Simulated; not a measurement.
# CaF2 (fluorite): a single-point run

Aim: a sound single-point run of CaF2 (fluorite). The structure is shown as the input types it.

Program: an electronic-structure code. Level of theory: DFT PBE, spin-orbit coupling, plane waves, PAW. These are calculated values, not measurements.

1 further run of the same task is left out (set aside as unsound or not needed). Runs told in other sessions of the task aren't counted.

## (1) The starting structure

It takes space group Fm-3m (No. 225, cubic). The conventional cell has a = 10.414 Å, b = 10.414 Å, c = 10.414 Å, α = 90.00°, β = 90.00°, γ = 90.00°.

Coordinates:

```xyz
3
Lattice="0.0000 5.2071 5.2071 5.2071 0.0000 5.2071 5.2071 5.2071 0.0000" Properties=species:S:1:pos:R:3 pbc="T T T"
Ca    0.0000    0.0000    0.0000
F     2.6035    2.6035    2.6035
F     7.8106    7.8106    7.8106
```

## (2) The run

Contents of input.yaml:

```yaml
crystal:
  lattice:
    - [0.0, 5.20709377, 5.20709377]
    - [5.20709377, 0.0, 5.20709377]
    - [5.20709377, 5.20709377, 0.0]
  atoms:
    - { symbol: Ca, position: [0.0, 0.0, 0.0] }
    - { symbol: F, position: [0.25, 0.25, 0.25] }
    - { symbol: F, position: [0.75, 0.75, 0.75] }
basis:
  ecutwfc: 420
  ecutrho_ratio: 4
kpoints:
  mp_grid: { grid: [8, 8, 8] }
hamiltonian:
  xc: pbe
scf:
  occupations: { method: gaussian, width: 0.05 }
  max_iter: 60
output:
  forces: true
  stress: true
magnetization:
  noncollinear: true
  spin_orbit: true
```

The run is started by

```bash
> dft run input.yaml --threads 4 --pin off --max-ram 7168MiB --backend cpu --events-out ev --progress --plain --runs-dir out
```

Q: Will this input give a usable result? If not, why, and what should change?

The program finished normally. Convergence says nothing about whether the input makes sense.

Lengths in bohr were typed where ångström are read, so every distance is 1.89 times too long and the bonds are broken. The shortest distance in the input is 4.51 Å, between atoms 1 (Ca) and 2 (F).

The cure: divide the lengths by 1.8897.

Timing: of two timed runs behind this (inputs of 3 atoms), the shorter took 1.7 s of wall time and the longer 16 s, on 4 threads of Intel Xeon Platinum 8488C (Sapphire Rapids). For example: PBE single point with spin-orbit coupling, 1.7 s. The hosts were shared, so the times are rough. The program was a development build.
